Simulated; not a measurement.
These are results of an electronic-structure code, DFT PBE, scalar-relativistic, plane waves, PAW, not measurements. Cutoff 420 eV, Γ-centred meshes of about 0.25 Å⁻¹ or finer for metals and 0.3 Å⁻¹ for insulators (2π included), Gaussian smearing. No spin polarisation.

All energies are static (0 K, no zero-point motion).

Two forms of In2Hg2IBr3 were relaxed alike.

A.

```xyz
8
Lattice="5.7081 0.0000 0.0000 -2.8541 4.9434 0.0000 0.0000 0.0000 8.9088" Properties=species:S:1:pos:R:3 pbc="T T T"
In    0.0000    3.2956    1.1768
In    2.8541    1.6478    7.7320
Hg    0.0000    3.2956    4.1321
Hg    2.8541    1.6478    4.7766
I     0.0000    0.0000    4.4544
Br    0.0000    3.2956    7.2090
Br    2.8541    1.6478    1.6998
Br    0.0000    0.0000    0.0000
```

B.

```xyz
8
Lattice="0.0000 7.6275 6.0400 3.4917 0.0000 6.0400 3.4917 7.6275 0.0000" Properties=species:S:1:pos:R:3 pbc="T T T"
In    1.7459    3.8137    2.7493
In    5.2376   11.4412    8.7893
Hg    2.1567    7.6275    5.8411
Hg    4.8267    7.6275    5.8411
I     3.4917    7.6275    1.8721
Br    3.4917   10.7946    6.5730
Br    3.4917    4.4604    6.5730
Br    3.4917    7.6275   10.0809
```

**Question.** Which is lower in energy, and by how much?

**Answer.** B is lower, by 38 meV/atom. A has space group P-3m1 (No. 164), 31.4 Å³/atom and no gap on its mesh; B has space group Fmm2 (No. 42), 40.2 Å³/atom and a gap of 1.51 eV. Counting Br or I atoms around Hg and In (for each partner element, those within 1.25 times its shortest distance or 1.15 times the sum of covalent radii, where it is the nearest in units of that sum or under 1.3; a plus sign parts groups by distance over the sum of covalent radii; the shortest distance is added where it exceeds 1.18 times the sum of covalent radii), A has In 1+6, Hg 4 from 3.1 Å and B has In 2, Hg 2. In A, around In lie 1 Br at 2.88 Å, 1 Hg at 2.96 Å and 6 Br at 3.34–3.50 Å; Hg has 1 In at 2.96 Å, 1 Br at 3.08 Å, 3 I at 3.31 Å and 3 Hg at 3.36 Å; around I lie 6 Hg at 3.31 Å; Br on a site of symmetry 3m is surrounded by 1 In at 2.88 Å, 1 Hg at 3.08 Å, 3 In at 3.34 Å and 3 Br at 3.71 Å; 1 more site not described. In B, around In lie 2 Br at 2.89 Å and 2 In at 3.49 Å; Hg has 1 Hg at 2.67 Å, 1 Br at 2.81 Å, 1 I at 2.99 Å and 2 Br at 3.51 Å; I has 2 Hg at 2.99 Å; Br on a site of symmetry m has 2 In at 2.89 Å and 2 Hg at 3.51 Å; 1 more site not described. Both come from trial cells of a structure search, whose lowest cell (R-3m, 65.7 Å³/atom) lies 37 meV/atom below the lower of the two.

No dispersion correction is applied, so the spacing and binding between layers, chains or molecules are poorly described (Fmm2), and this can change margins and order among such cells. These runs have no spin–orbit coupling, which can matter for Hg and I. Kohn–Sham gaps at this level usually fall short of measured ones. The missing spin–orbit coupling can work the other way here. Cells relaxed within their symmetry can be saddle points. Some types were kept out of the candidates beforehand, so the set may lack a known form.

Time and hardware: 3 of the runs behind this (PBE cell relaxation; inputs of 8 atoms) took 59 to 96 s of wall time each, on one thread of Intel Xeon 6975P-C (Granite Rapids). Launch command: `dft run input.yaml --threads 1 --pin off --max-ram 2560MiB --backend cpu --events-out ev --progress --plain --runs-dir out`. The hosts were shared with other jobs. The program was a development build.
